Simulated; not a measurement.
A decomposition energy, worked out: Al2In3As5

These are results of DFT PBE, scalar-relativistic, plane waves, PAW, not measurements. All cells share a 420 eV cutoff and Γ-centred k meshes spaced at most about 0.3 Å⁻¹ (about 0.25 or finer for metals, 2π included). No spin polarisation.

Energies over the elements count from the elements' standard structures at the same level, with no fitted energy shifts.

All energies are static (0 K, no zero-point motion). The k mesh leaves some 4 meV/atom of noise in the energy of each metallic cell. The reference form of As is held partly by dispersion forces, which this level lacks.

A trial structure of Al2In3As5 (reached from: Al and In ordered on zinc blende sites; relaxed: space group I-4m2 (No. 119), a = 4.236 Å, c = 30.072 Å) has a formation energy of -0.323 eV/atom. At its composition the lowest mixture among the elements and 3 reference phases computed alike (others may be missing) consists of these:

```
       phase  source  ΔE_f (eV/atom)
AlAs (F-43m)     COD          -0.487
InAs (F-43m)     COD          -0.244
```

Question: Write the balanced decomposition and find its energy per atom, per formula unit and per mole of formula units.

Answer: Balancing Al, In and As gives Al2In3As5 → 2 AlAs + 3 InAs. The left side holds 10 atoms, and the products take 4/10 (AlAs) and 6/10 (InAs) of them. The mixture therefore lies at 4/10 × (-0.487) + 6/10 × (-0.244) = -0.341 eV/atom. The reaction energy is -0.341 − (-0.323) = -0.018 eV/atom. Times 10 atoms that is -0.180 eV per Al2In3As5, and times 96.485 it is -17 kJ per mole of Al2In3As5. Decomposition is downhill, so the trial structure is unstable against this mixture. A margin this small is within the errors of the functional.
